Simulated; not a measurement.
Energy ranking of Gd₃S structures

These are results of DFT PBE, scalar-relativistic, plane waves, PAW, not measurements. Settings: cutoff 420 eV, Γ-centred meshes spaced at most about 0.3 Å⁻¹, and about 0.25 Å⁻¹ or finer for metals (2π included), Gaussian smearing. Spin is collinear.

Formation energies are uncorrected and refer to the elements' standard structures at the same level.

Temperature and zero-point effects are left out. The comparison covers the computed candidates alone. The k mesh leaves some 4 meV/atom of noise in the energy of each metallic cell. The reference form of S is held partly by dispersion forces, which this level lacks. The 4f shell of Gd is treated without a Hubbard U, which places its levels poorly. Another magnetic order may lie lower.

Invented guesses were relaxed alike, and ends that match in structure, energy and magnetic state were merged. ΔE counts from the first row. Coordination counts Gd atoms around S (those within 1.25 times the shortest such distance or 1.15 times the sum of covalent radii; a plus sign parts nearer from farther groups; the shortest distance is added where it is long for a bond; a slash parts the counts of unlike sites). The ends were matched against large subsets of the Crystallography Open Database and the Materials Project, so a missing match doesn't prove that a structure is unreported.

| # | reached from | type and space group | atoms | Å³/atom | coordination | ΔE (meV/atom) | gap on mesh (eV) | moments | in databases |
| --- | --- | --- | --- | --- | --- | --- | --- | --- | --- |
| 1 | random cell | anti-ReO3, Pm-3m (No. 221) | 4 | 38.6 | S 6 | 0 | 0.00 | parallel, 7.1 μB | no match |
| 2 | NdPb3 type (Pm-3m) | Pm-3m (No. 221) | 4 | 25.1 | S 12 | 6 | 0.00 | parallel, 7.2 μB | no match |
| 3 | Rb3Sb type (Fm-3m) | BiF3 (D0_3), Fm-3m (No. 225) | 4 | 26.1 | S 8+6 | 219 | 0.00 | opposed, 7.4 μB | no match |
| 4 | random cell | Pm-3m (No. 221) | 8 | 97.8 | S 6/24 from 6.8 Å | 1414 | 0.00 | opposed, unequal moments (Gd +6.9, S -1.4 μB) | no match |

The first two are tied within the noise. The first: Space group Pm-3m (No. 221), cubic, a = 5.365 Å. Gd has 2 S at 2.68 Å and 8 Gd at 3.79 Å; around S lie 6 Gd at 2.68 Å. Its energy over the elements is −0.34 eV/atom. Whether it is stable depends on the other phases of the system, which aren't compared here. An observed structure of this formula, if there is one, may be missing.

```
Gd S
1.0
     5.36509    0.00000    0.00000
     0.00000    5.36509    0.00000
     0.00000    0.00000    5.36509
Gd S
3 1
Direct
  0.00000 0.50000 0.50000
  0.50000 0.00000 0.50000
  0.50000 0.50000 0.00000
  0.50000 0.50000 0.50000
```

The second: Space group Pm-3m (No. 221), cubic, a = 4.647 Å. Around Gd lie 4 S at 3.29 Å and 8 Gd at 3.29 Å; around S lie 12 Gd at 3.29 Å. Counting Gd atoms around S, the first has S 6 and the second has S 12. Cells relaxed within their symmetry can be saddle points.

```cif
data_structure
_symmetry_space_group_name_H-M 'P 1'
_symmetry_Int_Tables_number 1
_cell_length_a 4.6470
_cell_length_b 4.6470
_cell_length_c 4.6470
_cell_angle_alpha 90.000
_cell_angle_beta 90.000
_cell_angle_gamma 90.000
_cell_volume 100.35
loop_
_atom_site_label
_atom_site_type_symbol
_atom_site_fract_x
_atom_site_fract_y
_atom_site_fract_z
_atom_site_occupancy
Gd1 Gd 0.00000 0.50000 0.50000 1
Gd2 Gd 0.50000 0.00000 0.50000 1
Gd3 Gd 0.50000 0.50000 0.00000 1
S1 S 0.00000 0.00000 0.00000 1
```
